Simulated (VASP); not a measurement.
# CF4 in VASP: a series of runs

Aim: see how the results for CF4 move with the level of theory and the settings. Levels: PBE+D3(BJ), PBE, RPBE, RPBE+D3(BJ), optB86b-vdW. Tasks: relaxation of the atoms, single point.

Program: VASP 6.6.1. These are calculated values, not measurements. Logs are shortened: lines on timing, memory, paths and dates and some standing lists are left out, and cuts for length are marked.

### 1 The structure

The cell holds a molecule in a box, 5 atoms: a = 12.543 Å, b = 13.043 Å, c = 13.543 Å, α = 90.00°, β = 90.00°, γ = 90.00°.

### 2 Relaxation of the atoms, PBE+D3(BJ)

The input, INCAR:

```
  PREC = Accurate
  ENCUT = 400
  EDIFF = 1E-6
  ISMEAR = 0
  SIGMA = 0.01
  LREAL = False
  LASPH = True
  NELM = 100
  ALGO = Fast
  ISIF = 2
  LWAVE = False
  LCHARG = False
  GGA = PE
  IVDW = 12
  IBRION = 2
  NSW = 120
  EDIFFG = -0.03
  ISYM = 0
```

The input, KPOINTS:

```
Automatic mesh
0
Gamma
  1 1 1
```

The input, POSCAR:

```
CF4
1.0
   12.5430149288      0.0000000000      0.0000000000
    0.0000000000     13.0430149288      0.0000000000
    0.0000000000      0.0000000000     13.5430149288
C F
1 4
Selective dynamics
Direct
    0.4999999938      0.5038334516      0.5000000198  F F F
    0.4128792526      0.4705613165      0.4566769561  T T T
    0.4807862922      0.5199259612      0.5941135538  T T T
    0.5757599428      0.4349006283      0.4908560000  T T T
    0.5305745185      0.5899459899      0.4583534703  T T T
```

Potentials or basis: VASP PAW PBE potentials, release 64 (C, F).

The run is started by

```
$ cat potpaw_PBE.64/C/POTCAR potpaw_PBE.64/F/POTCAR > POTCAR
$ mpirun -np 4 vasp_gam > vasp.out
```

OUTCAR:

```text
PREC = Accurate
   ENCUT = 400
   EDIFF = 1E-6
   ISMEAR = 0
   LREAL = False
   LASPH = True
   NELM = 100
   ISIF = 2
   GGA = PE
   IVDW = 12
   IBRION = 2
   NSW = 120
   EDIFFG = -0.03
   ISYM = 0
 IVDW          = 12

 ion  position               nearest neighbor table
   1  0.500  0.504  0.500-   3 1.31   4 1.31   2 1.31   5 1.31
   2  0.413  0.471  0.457-   1 1.31
   3  0.481  0.520  0.594-   1 1.31
   4  0.576  0.435  0.491-   1 1.31
   5  0.531  0.590  0.458-   1 1.31

IMPORTANT INFORMATION: All symmetrisations will be switched off!
NOSYMM: (Re-)initialisation of all symmetry stuff for point group C_1.

----------------------------------------------------------------------------------------

                                     Primitive cell

  volume of cell :    2215.6201

  direct lattice vectors                    reciprocal lattice vectors
    12.543014929  0.000000000  0.000000000     0.079725649  0.000000000  0.000000000
     0.000000000 13.043014929  0.000000000     0.000000000  0.076669390  0.000000000
     0.000000000  0.000000000 13.543014929     0.000000000  0.000000000  0.073838802

  length of vectors
    12.543014929 13.043014929 13.543014929     0.079725649  0.076669390  0.073838802

  position of ions in fractional coordinates (direct lattice)
     0.499999994  0.503833452  0.500000020
     0.412879253  0.470561317  0.456676956
     0.480786292  0.519925961  0.594113554
     0.575759943  0.434900628  0.490856000
     0.530574519  0.589945990  0.458353470

  ion indices of the primitive-cell ions
   primitive index   ion index
                 1           1
                 2           2
                 3           3
                 4           4
                 5           5

----------------------------------------------------------------------------------------

 KPOINTS: Automatic mesh

Automatic generation of k-mesh.
 Grid dimensions read from file:
 generate k-points for:    1    1    1

 Generating k-lattice:

  Cartesian coordinates                     Fractional coordinates (reciprocal lattice)
     0.079725649  0.000000000  0.000000000     1.000000000  0.000000000  0.000000000
     0.000000000  0.076669390  0.000000000     0.000000000  1.000000000  0.000000000
     0.000000000  0.000000000  0.073838802     0.000000000  0.000000000  1.000000000

  Length of vectors
     0.079725649  0.076669390  0.073838802

  Shift w.r.t. Gamma in fractional coordinates (k-lattice)
     0.000000000  0.000000000  0.000000000

 Subroutine IBZKPT returns following result:
 ===========================================

 Found      1 irreducible k-points:

 Following reciprocal coordinates:
            Coordinates               Weight
  0.000000  0.000000  0.000000      1.000000
   k-points           NKPTS =      1   k-points in BZ     NKDIM =      1   number of bands    NBANDS=     20
   number of dos      NEDOS =    301   number of ions     NIONS =      5
   total plane-waves  NPLWV = 680400
   dimension x,y,z NGX =    84 NGY =   90 NGZ =   90
   dimension x,y,z NGXF=   168 NGYF=  180 NGZF=  180
   ions per type =               1   4
   NGX,Y,Z   is equivalent  to a cutoff of  11.13, 11.47, 11.05 a.u.
   NGXF,Y,Z  is equivalent  to a cutoff of  22.27, 22.94, 22.10 a.u.
 SYSTEM =  unknown system
   PREC   = accura    normal or accurate (medium, high low for compatibility)
   ISTART =      0    job   : 0-new  1-cont  2-samecut
   ICHARG =      2    charge: 1-file 2-atom 10-const
   ISPIN  =      1    spin polarized calculation?
   LNONCOLLINEAR =      F non collinear calculations
   LSORBIT =      F    spin-orbit coupling
   LASPH  =      T    aspherical Exc in radial PAW
   ENCUT  =  400.0 eV  29.40 Ry    5.42 a.u.  20.45 21.27 22.09*2*pi/ulx,y,z
   NELM   =    100;   NELMIN=  2; NELMDL= -5     # of ELM steps
   EDIFF  = 0.1E-05   stopping-criterion for ELM
   LREAL  =      F    real-space projection
   EDIFFG = -.3E-01   stopping-criterion for IOM
   NSW    =    120    number of steps for IOM
   IBRION =      2    ionic relax: 0-MD 1-quasi-New 2-CG
   NFREE  =      1    steps in history (QN), initial steepest desc. (CG)
   ISIF   =      2    stress and relaxation
   ISYM   =      0    0-nonsym 1-usesym 2-fastsym
   POTIM  = 0.5000    time-step for ionic-motion
   TEBEG  =    0.0;   TEEND  =   0.0 temperature during run
   PSTRESS=    0.0 pullay stress
   NELECT =      32.0000    total number of electrons
   NUPDOWN=      -1.0000    fix difference up-down
   EMIN   =  10.00;   EMAX   =-10.00  energy-range for DOS
   EFERMI =   0.00;   METHOD = LEGACY
   ISMEAR =     0;   SIGMA  =   0.01  broadening in eV -4-tet -1-fermi 0-gaus
   EFERMI_NEDOS =   21; number of points for ismear=-14 and -15
   IALGO  =     68    algorithm
   IMIX   =      4    mixing-type and parameters
     AMIX     =   0.40;   BMIX     =  1.00
     AMIX_MAG =   1.60;   BMIX_MAG =  1.00
  volume/ion in A,a.u.               =     443.12      2990.35
  Fermi-wavevector in a.u.,A,eV,Ry     =   0.398682  0.753399  2.162607  0.158947
  Thomas-Fermi vector in A             =   1.346378
   LORBIT       =      0    0 simple, 1 ext, 2 COOP (PROOUT), +10 PAW based schemes
   GGA     = PE    functional components
   LHFCALC =     F    Hartree Fock is set to
   AEXX    =    0.0000 exact exchange contribution
   IVDW    =    12    specifies the selected vdW correction
   LEPSILON=     F    determine dielectric tensor
   LRPA    =     F    only Hartree local field effects (RPA)
 conjugate gradient relaxation of ions
 non-spin polarized calculation
 RMM-DIIS sequential band-by-band and
 Gauss-broadening in eV      SIGMA  =   0.01
  energy-cutoff  :      400.00
  volume of cell :     2215.62
 maximum number of plane-waves:     20128
 NGX is ok and might be reduce to    84
   NGX = 41   NGY = 43   NGZ = 45

--------------------------------------- Ionic step        1  -------------------------------------------

 number of electron      32.0000015 magnetization

 Free energy of the ion-electron system (eV)
  ---------------------------------------------------
  ext. energy  EPLUGINS =         0.00000000
  ---------------------------------------------------
  free energy    TOTEN  =       -25.57276077 eV

  energy without entropy =      -25.57276077  energy(sigma->0) =      -25.57276077

------------------------ aborting loop because EDIFF is reached ----------------------------------------

 Edisp (eV)   -0.04900

 E8    (eV) :    -0.0137

  FORCE on cell =-STRESS in cart. coord.  units (eV):
  Direction    XX          YY          ZZ          XY          YZ          ZX
  --------------------------------------------------------------------------------------
  -------------------------------------------------------------------------------------
  Total      -1.56923    -1.62577    -1.60858     0.00049     0.00049    -0.00016
  in kB      -1.13476    -1.17564    -1.16321     0.00036     0.00036    -0.00012
  external pressure =       -1.16 kB  Pullay stress =        0.00 kB

 VOLUME and BASIS-vectors are now :
 -----------------------------------------------------------------------------
  energy-cutoff  :      400.00
  volume of cell :     2215.62
      direct lattice vectors                 reciprocal lattice vectors
    12.543014929  0.000000000  0.000000000     0.079725649  0.000000000  0.000000000
     0.000000000 13.043014929  0.000000000     0.000000000  0.076669390  0.000000000
     0.000000000  0.000000000 13.543014929     0.000000000  0.000000000  0.073838802

 POSITION                                       TOTAL-FORCE (eV/Angst)
 -----------------------------------------------------------------------------------
      6.27151      6.57151      6.77151        -0.001273      0.002810     -0.000473
      5.17875      6.13754      6.18478        -1.486650     -0.594428     -0.798842
      6.03051      6.78140      8.04609        -0.327979      0.284769      1.736512
      7.22177      5.67242      6.64767         1.292139     -1.225212     -0.169238
      6.65500      7.69467      6.20749         0.523764      1.532061     -0.767959
 -----------------------------------------------------------------------------------
    total drift:                                0.001105     -0.001087      0.001535

  FREE ENERGIE OF THE ION-ELECTRON SYSTEM (eV)
  ---------------------------------------------------
  free  energy   TOTEN  =       -25.6217598345 eV

  energy  without entropy=      -25.6217598345  energy(sigma->0) =      -25.62175983

--------------------------------------- Ionic step        2  -------------------------------------------

 number of electron      32.0000031 magnetization

------------------------ aborting loop because EDIFF is reached ----------------------------------------

 Edisp (eV)   -0.04830

 E8    (eV) :    -0.0136

  FORCE on cell =-STRESS in cart. coord.  units (eV):
  Direction    XX          YY          ZZ          XY          YZ          ZX
  --------------------------------------------------------------------------------------
  -------------------------------------------------------------------------------------
  Total      -9.25360    -9.31141    -9.28847    -0.00213     0.00083     0.00135
  in kB      -6.69154    -6.73334    -6.71675    -0.00154     0.00060     0.00097
  external pressure =       -6.71 kB  Pullay stress =        0.00 kB

 VOLUME and BASIS-vectors are now :
 -----------------------------------------------------------------------------
  energy-cutoff  :      400.00
  volume of cell :     2215.62
      direct lattice vectors                 reciprocal lattice vectors
    12.543014929  0.000000000  0.000000000     0.079725649  0.000000000  0.000000000
     0.000000000 13.043014929  0.000000000     0.000000000  0.076669390  0.000000000
     0.000000000  0.000000000 13.543014929     0.000000000  0.000000000  0.073838802

 POSITION                                       TOTAL-FORCE (eV/Angst)
 -----------------------------------------------------------------------------------
      6.27151      6.57151      6.77151         0.001129      0.001365     -0.000049
      5.10703      6.10886      6.14624         2.046283      0.815151      1.097889
      6.01469      6.79514      8.12986         0.451594     -0.395256     -2.387069
      7.28410      5.61331      6.63951        -1.779573      1.684298      0.232108
      6.68027      7.76859      6.17044        -0.719433     -2.105558      1.057121
 -----------------------------------------------------------------------------------
    total drift:                               -0.000151      0.000419      0.000315

  FREE ENERGIE OF THE ION-ELECTRON SYSTEM (eV)
  ---------------------------------------------------
  free  energy   TOTEN  =       -25.4340272925 eV

  energy  without entropy=      -25.4340272925  energy(sigma->0) =      -25.43402729

--------------------------------------- Ionic step        3  -------------------------------------------

 number of electron      32.0000008 magnetization

 Free energy of the ion-electron system (eV)
  ---------------------------------------------------
  ext. energy  EPLUGINS =         0.00000000
  ---------------------------------------------------
  free energy    TOTEN  =       -25.67842972 eV

  energy without entropy =      -25.67842972  energy(sigma->0) =      -25.67842972

 E-fermi : -10.2926     XC(G=0):  -0.4973

 val. band max:      -10.3431529274   @ k =   0.0000   0.0000   0.0000
 cond. band min:      -0.4046741952   @ k =   0.0000   0.0000   0.0000
 fundamental gap:      9.9384787322
 Fermi energy:       -10.2926119075

 k-point     1 :       0.0000    0.0000    0.0000
  band No.  band energies     occupation
      1     -34.5265      2.00000
      2     -31.6687      2.00000
      3     -31.6687      2.00000
      4     -31.6684      2.00000
      5     -18.1527      2.00000
      6     -15.7009      2.00000
      7     -15.7008      2.00000
      8     -15.7007      2.00000
      9     -12.0477      2.00000
     10     -12.0474      2.00000
     11     -11.5537      2.00000
     12     -11.5535      2.00000
     13     -11.5533      2.00000
     14     -10.3436      2.00000
     15     -10.3434      2.00000
     16     -10.3432      2.00000
     17      -0.4047      0.00000
     18       0.4434      0.00000
     19       0.6107      0.00000
     20       0.6546      0.00000

------------------------ aborting loop because EDIFF is reached ----------------------------------------

 Edisp (eV)   -0.04878

 E8    (eV) :    -0.0137

  FORCE on cell =-STRESS in cart. coord.  units (eV):
  Direction    XX          YY          ZZ          XY          YZ          ZX
  --------------------------------------------------------------------------------------
  -------------------------------------------------------------------------------------
  Total      -4.65201    -4.71332    -4.69543    -0.00065     0.00078     0.00017
  in kB      -3.36400    -3.40834    -3.39540    -0.00047     0.00056     0.00012
  external pressure =       -3.39 kB  Pullay stress =        0.00 kB

 VOLUME and BASIS-vectors are now :
 -----------------------------------------------------------------------------
  energy-cutoff  :      400.00
  volume of cell :     2215.62
      direct lattice vectors                 reciprocal lattice vectors
    12.543014929  0.000000000  0.000000000     0.079725649  0.000000000  0.000000000
     0.000000000 13.043014929  0.000000000     0.000000000  0.076669390  0.000000000
     0.000000000  0.000000000 13.543014929     0.000000000  0.000000000  0.073838802

 POSITION                                       TOTAL-FORCE (eV/Angst)
 -----------------------------------------------------------------------------------
      6.27151      6.57151      6.77151        -0.000322      0.003311     -0.000337
      5.15336      6.12739      6.17114         0.003664      0.000092      0.001489
      6.02491      6.78627      8.07574         0.000873     -0.001749     -0.005885
      7.24383      5.65149      6.64478        -0.003526      0.003296      0.001876
      6.66395      7.72084      6.19437        -0.000690     -0.004950      0.002857
 -----------------------------------------------------------------------------------
    total drift:                               -0.000341     -0.002430      0.001332

  FREE ENERGIE OF THE ION-ELECTRON SYSTEM (eV)
  ---------------------------------------------------
  free  energy   TOTEN  =       -25.7272054789 eV

  energy  without entropy=      -25.7272054789  energy(sigma->0) =      -25.72720548

 reached required accuracy - stopping structural energy minimisation
```

Wall time 78 s (4 MPI ranks of Intel Xeon 6975P-C (Granite Rapids), shared host); peak memory 0.48 GiB.

What came out:

| Property | Result |
| --- | --- |
| Free energy | -25.7272 eV |
| Energy gained by relaxing | 21.1 meV/atom |
| Ionic steps | 3 |
| Gap between the frontier levels | 9.94 eV |
| Dispersion energy per atom | -0.010 eV |

Step by step:
| step | energy change (eV) | largest force (eV/Å) | pressure (GPa) |
| --- | --- | --- | --- |
| 1 | 0.0000 | 1.7920 | -0.12 |
| 2 | 0.1877 | 2.4634 | -0.67 |
| 3 | -0.1054 | 0.0062 | -0.34 |

Final structure:
```yaml
crystal:
  lattice:
    - [12.54301, 0.00000, 0.00000]
    - [0.00000, 13.04301, 0.00000]
    - [0.00000, 0.00000, 13.54301]
  atoms:
    - { symbol: C, position: [0.50000, 0.50383, 0.50000] }
    - { symbol: F, position: [0.41086, 0.46978, 0.45567] }
    - { symbol: F, position: [0.48034, 0.52030, 0.59630] }
    - { symbol: F, position: [0.57752, 0.43330, 0.49064] }
    - { symbol: F, position: [0.53129, 0.59195, 0.45739] }
```

Levels at points of the mesh, in eV from the valence-band top:
```tsv
k point	band 14	band 15	band 16	band 17	band 18	band 19
(0.00, 0.00, 0.00)	0.00	0.00	0.00	9.94	10.79	10.95
```

Caveat: the cutoff is under 1.25 times the usual one of these potentials, so pressure, stress and relaxed cells hold a basis-set (Pulay) error.

### 3 Single point, PBE

The input, INCAR:

```
SYSTEM = CF4
  PREC = Accurate
  ENCUT = 400
  EDIFF = 1E-6
  ISMEAR = 0
  SIGMA = 0.01
  LREAL = .False.
  LASPH = .True.
  NELM = 100
  ALGO = Fast
  ISIF = 2
  LWAVE = .False.
  LCHARG = .False.
  GGA = PE
  ISYM = 0
```

The input, KPOINTS:

```
Automatic mesh
0
Gamma
  1 1 1
  0 0 0
```

The input, POSCAR:

```
CF4                                     
1.0
   12.5430149288      0.0000000000      0.0000000000
    0.0000000000     13.0430149288      0.0000000000
    0.0000000000      0.0000000000     13.5430149288
  C               F             
     1     4
Selective dynamics
Direct
     0.4999999938000030    0.5038334516000020    0.5000000197999981   F   F   F
     0.4108550892852712    0.4697829931282892    0.4556695974732451   T   T   T
     0.4803397291935710    0.5202988281108399    0.5963033369459901   T   T   T
     0.5775192671164548    0.4332963787055970    0.4906425863438669   T   T   T
     0.5312876541221038    0.5919520167732998    0.4573850555596225   T   T   T
```

Potentials or basis: VASP PAW PBE potentials, release 64 (C, F).

The run is started by

```
$ cat potpaw_PBE.64/C/POTCAR potpaw_PBE.64/F/POTCAR > POTCAR
$ mpirun -np 4 vasp_gam > vasp.out
```

OUTCAR:

```text
SYSTEM = CF4
   PREC = Accurate
   ENCUT = 400
   EDIFF = 1E-6
   ISMEAR = 0
   LREAL = .False.
   LASPH = .True.
   NELM = 100
   ISIF = 2
   GGA = PE
   ISYM = 0

 ion  position               nearest neighbor table
   1  0.500  0.504  0.500-   4 1.34   2 1.34   3 1.34   5 1.34
   2  0.411  0.470  0.456-   1 1.34
   3  0.480  0.520  0.596-   1 1.34
   4  0.578  0.433  0.491-   1 1.34
   5  0.531  0.592  0.457-   1 1.34

IMPORTANT INFORMATION: All symmetrisations will be switched off!
NOSYMM: (Re-)initialisation of all symmetry stuff for point group C_1.

----------------------------------------------------------------------------------------
[... 162 lines left out ...]
  Total       -4.6503819     -4.7115829     -4.6940418     -0.0005827      0.0006845      0.0001264
  in kB       -3.3628222     -3.4070784     -3.3943939     -0.0004213      0.0004950      0.0000914
  external PRESSURE =      -3.3880982 kB  Pullay stress =       0.0000000 kB

 VOLUME and BASIS-vectors are now :
 -----------------------------------------------------------------------------
  energy-cutoff  :      400.00
  volume of cell :     2215.62
      direct lattice vectors                 reciprocal lattice vectors
    12.543014929  0.000000000  0.000000000     0.079725649  0.000000000  0.000000000
     0.000000000 13.043014929  0.000000000     0.000000000  0.076669390  0.000000000
     0.000000000  0.000000000 13.543014929     0.000000000  0.000000000  0.073838802

 POSITION                                       TOTAL-FORCE (eV/Angst)
 -----------------------------------------------------------------------------------
      6.27151      6.57151      6.77151        -0.000257      0.003316     -0.000385
      5.15336      6.12739      6.17114         0.001959     -0.000592      0.000690
      6.02491      6.78627      8.07574         0.000535     -0.001487     -0.004071
      7.24383      5.65149      6.64478        -0.002133      0.001953      0.001722
      6.66395      7.72084      6.19437        -0.000104     -0.003190      0.002045
 -----------------------------------------------------------------------------------
    total drift:                               -0.000199     -0.002390      0.000932

  FREE ENERGIE OF THE ION-ELECTRON SYSTEM (eV)
  ---------------------------------------------------
  free  energy   TOTEN  =       -25.6784071105 eV

  energy  without entropy=      -25.6784071105  energy(sigma->0) =      -25.67840711
```

Run time: 19 s. Hardware: 4 MPI ranks of Intel Xeon 6975P-C (Granite Rapids), shared host; peak memory 0.46 GiB.

What came out:

```yaml
Free_energy: -25.6784 eV
Largest_force: 0.004 eV/Å
Gap_between_the_frontier_levels: 9.93 eV
```

Forces on the atoms (eV/Å):
```
C    0.000  0.003  0.000
F    0.002 -0.001  0.001
F    0.001 -0.001 -0.004
F   -0.002  0.002  0.002
F    0.000 -0.003  0.002
```

Levels at points of the mesh, in eV from the valence-band top:
```tsv
k point	band 12	band 13	band 14	band 15	band 16	band 17	band 18	band 19	band 20
(0.00, 0.00, 0.00)	-1.21	-1.21	0.00	0.00	0.00	9.93	10.81	10.99	11.01
```

Caveat: the cutoff is under 1.25 times the usual one of these potentials, so pressure, stress and relaxed cells hold a basis-set (Pulay) error.

(Part 1 of 2 ends here.)
